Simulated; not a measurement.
The elements of this relaxed trial crystal are hidden behind letters.

```
lattice vectors (Å)
   3.5294    0.0000    0.0000
   0.0000    3.5294    0.0000
   0.0000    0.0000   10.3118
fractional positions
X 0.0000 0.0000 0.5000
Z 0.0000 0.0000 0.0000
Z 0.5000 0.5000 0.2291
Z 0.5000 0.5000 0.7709
Q 0.5000 0.0000 0.1145
Q 0.0000 0.5000 0.3426
Q 0.5000 0.0000 0.6574
Q 0.0000 0.5000 0.8855
```

These are results of DFT PBE, scalar-relativistic, plane waves, PAW, not measurements. Settings of the last relaxation (8-atom cell): 420 eV, 10×10×4 k points, Gaussian smearing of 0.02 eV, no spin polarisation.

```
Space group                                : P-4m2 (No. 115)
Conventional cell                          : a = 3.529 Å, c = 10.312 Å
Volume per atom                            : 16.06 Å³
Density                                    : 4.64 g/cm³
Formation energy                           : +0.003 eV/atom
Gap on the 10×10×4 mesh of the 8-atom cell : 0.60 eV
```

Energies are uncorrected and count from the elements' standard states at the same level.

Question: X is a p-block element of period 3, Z is a p-block element of period 2 and Q is a p-block element of period 4. Which elements are they?

Answer: X = Al, Z = B, Q = As, so the formula is AlB3As4. Density times volume gives a mean mass of 4.64 × 16.06/1.6605 = 44.9 u per atom, and this set has 44.9 u. Around Al lie 4 As at 2.40 Å; B on a site of symmetry -4m2 has 4 As at 2.12 Å; around As on its first site lie 4 B at 2.12 Å; 2 more sites not described. Other sets within the hints have nearly the same mass, so mass alone doesn't settle it; this one was computed.

Kohn–Sham gaps at this level usually fall short of measured ones. A structure relaxed within its symmetry needn't be a true minimum.

Wall-clock times with 8 atoms in the input, where recorded: PBE single point, 3.8 s; PBE cell relaxation (2 runs), 25 to 50 s each. They ran on one thread of AMD EPYC 9R45 (Zen 5). Launch command: `dft run input.yaml --threads 1 --pin off --max-ram 2560MiB --backend cpu --events-out ev --progress --plain --runs-dir out`. Each time covers all that its run computed. The hosts were shared with other jobs. The program was a development build.
